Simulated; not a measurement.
Level of theory: DFT PBE, scalar-relativistic, plane waves, PAW. Settings of the last relaxation (3-atom cell): 420 eV, 18×18×8 k points, Gaussian smearing of 0.10 eV, no spin polarisation.

Formation energies are uncorrected and refer to the elements' standard structures at the same level (Cl₂ as a molecule).

**Question.** Give a relaxed trial structure of a trigonal metal with formula Al2Cl, with a formation energy near −0.14 eV/atom and about 19 Å³ per atom, in a cell of 3 atoms.

**Answer.** Al2Cl, space group P-3m1 (No. 164). Al is surrounded by 3 Cl at 2.80 Å, 3 Al at 2.92 Å and 6 Al at 3.12 Å; Cl is surrounded by 6 Al at 2.80 Å and 6 Cl at 3.12 Å.

```
CELL_PARAMETERS angstrom
3.11647 0.00000 0.00000
-1.55824 2.69895 0.00000
0.00000 0.00000 6.59875
ATOMIC_POSITIONS crystal
Al 0.66667 0.33333 0.32586
Al 0.33333 0.66667 0.67414
Cl 0.00000 0.00000 0.00000
```

* Volume per atom: 18.50 Å³
* Density: 2.68 g/cm³
* Energy over the elements: −0.14 eV/atom
* Gap on the 18×18×8 mesh of the 3-atom cell: 0 eV (a metal)

The structure comes from a generated guess, relaxed at this level; another structure or a mixture of phases may lie lower. Other answers may fit too; this one was computed.

An odd number of electrons in the primitive cell allows no gap without spin; a larger cell or a magnetic state could open one. A structure relaxed within its symmetry needn't be a true minimum.

Wall times with 3 atoms in the input, where recorded: PBE single point, 1.6 s; PBE cell relaxation (2 runs), 13 to 46 s each. They ran on one thread of Intel Xeon at 2.7 GHz. Launch command: `dft run input.yaml --threads 1 --pin off --max-ram 2560MiB --backend cpu --events-out ev --progress --plain --runs-dir out`. Each time covers all that its run computed. The hosts were shared, so the times are rough. The program was a development build.
